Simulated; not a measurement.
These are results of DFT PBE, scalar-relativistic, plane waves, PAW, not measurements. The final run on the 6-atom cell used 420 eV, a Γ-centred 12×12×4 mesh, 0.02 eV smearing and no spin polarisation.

The zero of energy is the elements' standard structures at the same level; no fitted shifts are applied. The references include black phosphorus.

Q: Propose a candidate for a trigonal semiconductor with formula Si₂P, with a gap near 0.7 eV, a formation energy near −0.06 eV/atom and about 22 Å³ per atom, in a cell of 6 atoms.

A: Si₂P, space group P-3m1 (No. 164). Si on its first site has 3 P at 2.32 Å and 1 Si at 2.37 Å; Si on its second site is surrounded by 4 Si at 2.29–2.37 Å; P has 3 Si at 2.32 Å.

```
Si P
1.0
     3.64059    0.00000    0.00000
    -1.82029    3.15284    0.00000
     0.00000    0.00000   11.71261
Si P
4 2
Direct
  0.33333 0.66667 0.24033
  0.66667 0.33333 0.75967
  0.33333 0.66667 0.03829
  0.66667 0.33333 0.96171
  0.66667 0.33333 0.32400
  0.33333 0.66667 0.67600
```

| Property | Result |
| --- | --- |
| Volume per atom | 22.4 Å³ |
| Density | 2.2 g/cm³ |
| Formation energy | −0.059 eV/atom |
| Gap on the 12×12×4 mesh of the 6-atom cell | 0.67 eV |

The structure comes from a proposed guess, relaxed at this level; another structure or a mixture of phases may lie lower. The answer needn't be unique; the calculation gave this one.

No dispersion correction is applied, so the spacing and binding between layers, chains or molecules are poorly described. Kohn–Sham gaps at this level usually fall short of measured ones. The reference form of P is held partly by dispersion forces, which this level lacks. A later test with randomly moved atoms came back to the same energy, though modes that don't fit the test's cell weren't probed.

Of two of the runs behind this (PBE cell relaxation; inputs of 6 atoms), the shorter took 18 s of wall time and the longer 65 s, on one thread of Intel Xeon Platinum 8488C (Sapphire Rapids). Launch command: `dft run input.yaml --threads 1 --pin off --max-ram 2560MiB --backend cpu --events-out ev --progress --plain --runs-dir out`. The hosts were shared, and the program was a development build.
